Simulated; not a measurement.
## Structure relaxation of Bi3Rh

These are results of an electronic-structure code, DFT PBE, scalar-relativistic, plane waves, PAW, not measurements. Cutoff 420 eV, Γ-centred k mesh, Gaussian smearing, no spin polarisation in the final step.

This is the end of a relaxation of cell and atoms.

```xyz
4
Lattice="0.0000 3.7243 3.7243 3.7243 0.0000 3.7243 3.7243 3.7243 0.0000" Properties=species:S:1:pos:R:3 pbc="T T T"
Bi    3.7243    3.7243    3.7243
Bi    1.8622    1.8622    1.8622
Bi    5.5865    5.5865    5.5865
Rh    0.0000    0.0000    0.0000
```

The zero of energy is the elements' standard structures at the same level; no fitted shifts are applied.

(1) What space group does it have?

(2) How far does it lie from the elements in energy?

(3) Is it a metal?

## Answers

(1) Fm-3m (No. 225). Conventional cell: a = 7.449 Å. Bi on Wyckoff site b (1 atom of the primitive cell) has 8 Bi at 3.23 Å and 6 Rh at 3.72 Å; Bi on Wyckoff site c (2 atoms of the primitive cell) is coordinated by 4 Bi at 3.23 Å, 4 Rh at 3.23 Å and 6 Bi at 3.72 Å; Rh has 8 Bi at 3.23 Å and 6 Bi at 3.72 Å.

(2) 0.32 eV/atom.

(3) Yes, bands cross the Fermi level on the 12×12×12 mesh.

The final run used a 12×12×12 mesh on its 4-atom cell and 0.10 eV smearing. For metals, differences of a few meV/atom aren't resolved. Spin–orbit coupling is left out. The cell came from a trial start, so Bi3Rh may not exist in this structure.

Cost: 3 runs of about 1.5 core-minutes in all, on Intel Xeon Platinum 8259CL (Skylake/Cascade Lake) (shared hosts).